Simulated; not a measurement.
## Sn started on an In site and a P vacancy, 7.64 Å apart on the ideal sites in zincblende InP, 63 atoms, charge 0

All numbers come from an electronic-structure code (PAW, plane waves, no spin–orbit coupling) at the single k point (¼, ¼, ¼) without its symmetry partners. The atoms were relaxed with PBEsol in a fixed cell; other functionals are single points on those atoms unless said otherwise. The valence top and gap of the host come from its small cell on a dense mesh, with the band extrema sought between the mesh points, lined up by the mean potential, PBEsol gap 0.57 eV, r²SCAN gap 1.11 eV.

Cell: a = 11.756 Å, b = 11.756 Å, c = 11.756 Å, α = 90.00°, β = 90.00°, γ = 90.00°.

Nearest atoms after relaxation, from the placed atom (for vacancies from the middle of the vacant sites): P at 2.53 Å, P at 2.55 Å, P at 2.55 Å, P at 2.55 Å.

Chemical potentials μ are those of reference phases of the elements at zero temperature by the same functional (the usual solids, diamond for C, grey Sn, and the molecules H2, N2, O2, F2, Cl2, Br2 and S8).

| functional | E(defect) − E(host) − Σ nμ + q·E_VBM (eV) | monopole (eV) | alignment (eV) | formation energy at E_F = VBM (eV) | moment (μB) | wall time, shared host |
| --- | --- | --- | --- | --- | --- | --- |
| PBEsol | 3.12 | 0.00 | 0.00 | 3.12 | 0 (no spin) | 6 s on NVIDIA GB200 (relaxation) |

Estimate the formation energy and moment that r²SCAN gives on these atoms.

3.91 eV at E_F = VBM, moment 0 (no spin).

r²SCAN one-electron levels near the gap (the ten most localised at most), from the host's valence top:

| level (eV) | spin | filling | atoms sharing it | element of the atom with most weight |
| --- | --- | --- | --- | --- |
| 0.71 | both | 2.00 | 10.8 | In |
| 1.17 | both | 0.00 | 11.6 | In |
| 1.19 | both | 0.00 | 11.8 | In |

All elements are taken at their own reference at once; growth conditions shift these energies, within the limits that competing phases set.

One k point and a cell of this size can leave errors of several tenths of an eV in such numbers.
